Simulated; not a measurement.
**LiMnH3 (P4/mbm) at 3 levels of theory**

One geometry, relaxed with PBE; plane waves with PAW potentials, scalar-relativistic. Collinear spin, ending at 5.6 μB a primitive cell. Gaps are the least over mesh and band path; pressure is positive in compression.

```cif
data_structure
_symmetry_space_group_name_H-M 'P4/mbm'
_symmetry_Int_Tables_number 127
_cell_length_a 4.6988
_cell_length_b 4.6988
_cell_length_c 3.4054
_cell_angle_alpha 90.000
_cell_angle_beta 90.000
_cell_angle_gamma 90.000
_cell_volume 75.19
loop_
_atom_site_label
_atom_site_type_symbol
_atom_site_symmetry_multiplicity
_atom_site_Wyckoff_symbol
_atom_site_fract_x
_atom_site_fract_y
_atom_site_fract_z
_atom_site_occupancy
Li1 Li 2 c 0.00000 0.50000 0.50000 1
Mn1 Mn 2 a 0.50000 0.50000 0.00000 1
H1 H 4 g 0.80956 0.30956 0.00000 1
H2 H 2 b 0.50000 0.50000 0.50000 1
```

| level | cutoff (eV) | k mesh | gap (eV) | pressure (GPa) | largest moment (μB) |
| --- | --- | --- | --- | --- | --- |
| PBE | 420 | 8×8×12 | 0 | 0.0 | 2.20 |

**Question.** What comes out on the same cell with r2SCAN, PBEsol?

**Answer.**
```
 level  cutoff (eV)  k mesh  gap (eV)  pressure (GPa)  largest moment (μB)
r2SCAN          500  8×8×12         0             3.9                 2.66
PBEsol          420  8×8×12         0            -3.0                 2.17
```

The state reached may not be the lowest one.

The structure comes from a generated guess; another structure or a mixture of phases may lie lower.

Time and hardware: 4 of the runs behind this (inputs of 10 atoms) took 4.7 to 11 min of wall time each, on one thread of Arm Neoverse N1. Among them: PBE cell relaxation, 4.7 min; PBEsol single point, 5.7 min; r2SCAN single point, 11 min. This isn't a like-for-like benchmark. The hosts were shared with other jobs. The program was a development build.
